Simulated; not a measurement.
# A plane-wave run on NaCu$_{4}$S$_{3}$

Input file of the program:

```yaml
crystal:
  lattice:
    - [3.810754, 0.0, 0.0]
    - [0.0, 3.810754, 0.0]
    - [0.0, 0.0, 9.216813]
  atoms:
    - { symbol: Cu, position: [0.0, 0.5, 0.16146] }
    - { symbol: Cu, position: [0.5, 0.0, 0.16146] }
    - { symbol: Cu, position: [0.0, 0.5, 0.83854] }
    - { symbol: Cu, position: [0.5, 0.0, 0.83854] }
    - { symbol: S, position: [0.5, 0.5, 0.0] }
    - { symbol: S, position: [0.0, 0.0, 0.30109] }
    - { symbol: S, position: [0.0, 0.0, 0.69891] }
    - { symbol: Na, position: [0.5, 0.5, 0.5] }
  symmetry: { tolerance: 0.0003 }
kpoints:
  mp_grid: { grid: [9, 9, 4], shift: [0, 0, 0] }
  band_path:
    path:
      - [0.0, 0.0, 0.0]
      - [0.0, 0.5, 0.0]
      - [0.5, 0.5, 0.0]
      - [0.0, 0.0, 0.0]
      - [0.0, 0.0, 0.5]
      - [0.0, 0.5, 0.5]
      - [0.5, 0.5, 0.5]
      - [0.0, 0.0, 0.5]
      - [0.0, 0.5, 0.0]
      - [0.0, 0.5, 0.5]
      - [0.5, 0.5, 0.0]
    npoints: 6
magnetization:
  spin_polarized: false
scf:
  occupations: { method: fermi_dirac }
  lower_state_search: "off"
  max_iter: 200
hamiltonian:
  pseudopotentials: { kind: paw }
  xc: pbe
total_charge: 1
basis:
  ecutwfc: 420
  fft_grid_basis: typed
output:
  forces: true
  stress: true
  eigenvalues: true
  bader: true
  populations: true
  elf: true
  write_potential: true
  volumetric_format: npy
  dos:
    e_range: [-12, 8]
    de: 0.05
    projected: { site_lists: { Cu: [Cu], Na: [Na], S: [S] } }
checkpoint:
  read: saved_state
```

The run starts from an earlier solution of this cell. 

Excerpt of what it printed:

```
Pseudopotentials: kind: paw
Pseudopotential: Cu, paw, valence charge 19, recommended cutoff 420 eV (normal), Cu.paw
Pseudopotential: S, paw, valence charge 6, recommended cutoff 420 eV (normal), S.paw
Pseudopotential: Na, paw, valence charge 9, recommended cutoff 420 eV (normal), Na.paw
Functional definition: PBE
  exchange = pbe_x(kappa = kappa, mu = beta*pi^2/3)
  correlation = pbe_c(beta = beta)
Crystal: 8 atoms, lattice volume = 133.845 Å³
Basis set: ecut = 420 eV, 2615 PW (Γ), exchange–correlation on 54×54×128 points (8 copies of the dense FFT grid, shifted against one another)
Bands: 62, of which v1, the nominal top of the filled ones, is band 51 counted from 1 (50 counted from 0)
Symmetry: 16 space group operations
Space group: P4/mmm (ITA 123), of the structure as read, at distance tolerance 1.5e-3 Å
k-points: 45 of 324
Initial density: read from a saved state, or passed on in memory by an earlier SCF of this step, an earlier step, the calling program or the single point that the run made first
Functional: x = pbe(κ = 0.804, μ = 0.2195), c = pbe(β = 0.0667)
SCF iter   1: F=—  Δρ=2.39e-3  dr2=1.89e-2
SCF iter   2: F=—  Δρ=1.33e-3  dr2=2.67e-3
SCF iter   3: F=—  Δρ=8.57e-4  dr2=2.03e-3
SCF iter   4: F=—  Δρ=7.62e-4  dr2=5.40e-4
SCF iter   5: F=—  Δρ=2.11e-4  dr2=3.85e-5
SCF iter   6: F=—  Δρ=1.05e-4  dr2=1.10e-5
SCF iter   7: F=—  Δρ=2.82e-5  dr2=7.78e-7
SCF iter   8: F=-30705.1786 eV  Δρ=7.05e-6  dr2=5.18e-8
Free energy (F): -30705.1786 eV
Harris-Foulkes:  -30705.1786 eV  (|F-HF|=2.70e-8)
Internal energy: -30705.0000 eV  (E = F + TS)
E sigma→0 (E₀):  -30705.0893 eV
Entropy (-TS):   -0.1786 eV (-22.326 meV/atom)
Fermi energy:    8.8524 eV
--- Per-component energies (eV) ---
  E_band       = -2143.3611
  E_kinetic    = 1626.8485
  E_local      = -27885.8230  (includes V_loc(G=0)·N_el)
  E_nonlocal   = 1769.2515
  E_hartree    = 12491.8547
  E_xc         = -677.4108
  E_vxc        = -760.2981  (∫ρ·V_xc dr)
  E_paw        = -8723.5505  (= ΣΔE_a)
  E_vpaw       = -1877.0892  (= ΣTr[D̂ρ^β])
  E_aug_tail   = 0.0011  (compensation charges beyond the density's cutoff)
  E_ewald      = -9306.1715
  E_smearing   = -0.1786  (= −TS)
  E_deformation_potential = 14.9245  (in the stress; not in F)
--- Forces (eV/Å), atoms counted from 1 ---
  atom   1  Cu     0.0000     0.0000     0.1657
  atom   2  Cu     0.0000     0.0000     0.1657
  atom   3  Cu     0.0000     0.0000    -0.1657
  atom   4  Cu     0.0000     0.0000    -0.1657
  atom   5  S      0.0000     0.0000     0.0000
  atom   6  S      0.0000     0.0000    -0.1378
  atom   7  S      0.0000     0.0000     0.1378
  atom   8  Na     0.0000     0.0000     0.0000
--- Stress (GPa, compression-positive) ---
        2.6470       0.0000       0.0000
        0.0000       2.6470       0.0000
        0.0000       0.0000       1.1276
  P = ⅓ Tr σ = 2.1405 GPa (21.405 kbar)
--- Löwdin populations: 8 sites ---
  site symbol       q [e]
     0     Cu     18.3128
     1     Cu     18.3128
     2     Cu     18.3128
     3     Cu     18.3128
     4      S      6.5830
     5      S      6.6072
     6      S      6.6072
     7     Na      8.2612
  spilling = 0.0068 (of n_electrons = 102.0000)
--- Bader charges: 8 sites ---
  site symbol  charge [e]  shift [e]
     0     Cu      0.5551     0.0016
     1     Cu      0.5551     0.0016
     2     Cu      0.5551     0.0016
     3     Cu      0.5551     0.0016
     4      S     -0.6954     0.0051
     5      S     -0.7134     0.0006
     6      S     -0.7134     0.0006
     7     Na      0.9017     0.0000
```

Total energies depend on the potentials used, so only differences within one code and one set of settings carry meaning.

Origin: a known structure type with other elements, at an estimated volume, so it need not be a known compound. Caveats: many states at the Fermi level without spin polarisation, so a magnetic state may lie lower; charged cell with a uniform background.

Timing: the run behind this (8 atoms in its input) took 84 s of wall time on one thread (processor not recorded). The program was a development build.
